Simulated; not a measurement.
## SiSbSe (P2/m) at 3 levels of theory

One geometry, relaxed with PBE; plane waves with PAW potentials, scalar-relativistic unless the row names spin-orbit coupling. No spin polarisation but for the spin–orbit row. Gaps are the least over mesh and band path; pressure is positive in compression.

```xyz
6
Lattice="4.8079 0.0000 -0.0152 0.0000 6.3380 0.0000 -1.3209 0.0000 6.6636" Properties=species:S:1:pos:R:3 pbc="T T T"
Si    0.0000    4.6707    0.0000
Si    0.0000    1.6673    0.0000
Sb    3.1637    0.0000    1.2061
Sb    0.3233    0.0000    5.4423
Se    2.4996    3.1690    5.1707
Se    0.9874    3.1690    1.4776
```

```tsv
level	cutoff (eV)	k mesh	gap (eV)	pressure (GPa)
PBE	420	6×4×4	1.07	0.0
```

What comes out on the same cell with r2SCAN, PBE with spin-orbit coupling?

```csv
level,cutoff (eV),k mesh,gap (eV),pressure (GPa)
r2SCAN,500,6×4×4,1.29,-1.1
PBE with spin-orbit coupling,420,6×4×4,1.04,0.0
```

Spin-orbit coupling matters for the bands of heavy elements and enters only rows that name it. The cell holds layers, chains or molecules and no dispersion correction was added, so their binding is poorly described.

It was reached by relaxing an invented guess, and it needn't be the stable form of this composition.

Wall time of the runs with 6 atoms in the input, where recorded: PBE cell relaxation (2 runs), 28 to 40 s each; PBE single point, 96 s; r2SCAN single point, 2.1 min; PBE single point with spin-orbit coupling, 3.1 min. They ran on one thread of AMD EPYC 9R45 (Zen 5). This isn't a like-for-like benchmark. The hosts were shared, so the times are rough. The program was a development build.
